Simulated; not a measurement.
These are results of an electronic-structure code, DFT PBE, scalar-relativistic, plane waves, PAW, and for the lanthanide a 4f-in-core norm-conserving potential, not measurements. All cells share a 630 eV cutoff and Γ-centred k meshes spaced at most about 0.3 Å⁻¹ (about 0.25 or finer for metals, 2π included). No spin polarisation.

These are static total energies at zero pressure.

Problem. Which of these relaxed structures of DySb2S3 is the lowest in energy?
A.

Space group Cmmm (No. 65). a = 6.930 Å, b = 8.663 Å, c = 5.557 Å, α = 90.00°, β = 90.00°, γ = 90.00°
| atom | site | symmetry | x | y | z |
| --- | --- | --- | --- | --- | --- |
| Dy | 2b | mmm | 0.5000 | 0.0000 | 0.0000 |
| Sb | 4f | ..2/m | 0.2500 | 0.2500 | 0.5000 |
| S | 2c | mmm | 0.5000 | 0.0000 | 0.5000 |
| S | 4e | ..2/m | 0.2500 | 0.7500 | 0.0000 |

B.

Space group Immm (No. 71). a = 5.324 Å, b = 6.479 Å, c = 8.938 Å, α = 90.00°, β = 90.00°, γ = 90.00°
```csv
atom,site,symmetry,x,y,z
Dy,2b,mmm,0.5000,0.0000,0.0000
Sb,4i,mm2,0.5000,0.5000,0.8306
S,4j,mm2,0.0000,0.5000,0.7956
S,2a,mmm,0.0000,0.0000,0.0000
```

C.

Space group R32:H (No. 155). a = 6.401 Å, b = 6.401 Å, c = 11.700 Å, α = 90.00°, β = 90.00°, γ = 120.00°
```json
{"atom": "Dy", "site": "3b", "symmetry": "32", "x": "0.3333", "y": "0.6667", "z": "0.1667"}
{"atom": "Sb", "site": "6c", "symmetry": "3.", "x": "0.3333", "y": "0.6667", "z": "0.4931"}
{"atom": "S", "site": "9d", "symmetry": ".2", "x": "0.0234", "y": "0.3333", "z": "0.3333"}
```

Solution. A. The next of these, C, lies 33 meV/atom higher. Counting S or Sb atoms around Dy (for each partner element, those within 1.25 times its shortest distance or 1.15 times the sum of covalent radii, where it is the nearest in units of that sum or under 1.3; a plus sign parts groups by distance over the sum of covalent radii): A has Dy 6+8; C has Dy 6+8; B has Dy 4+8. B holds Sb–Sb pairs (shortest 3.03 Å) (bonds between like non-metal atoms; other contacts aren't counted). All come from invented guesses. The lowest form computed isn't among them: it has space group Cmmm (No. 65), 22.9 Å³/atom and lies 32 meV/atom below the best shown.

These runs have no spin–orbit coupling, which can matter for Sb. In Cmmm, R32, Immm an odd number of valence electrons (the lanthanide is held trivalent, its 4f shell in the core) allows no gap without spin; another valence of the lanthanide, a larger cell or a magnetic state could open one. Cells relaxed within their symmetry can be saddle points. Some candidate types were left out of the draw beforehand, so a known form may be missing.

The lanthanide is trivalent by construction, without f bands, f moments or other valences.
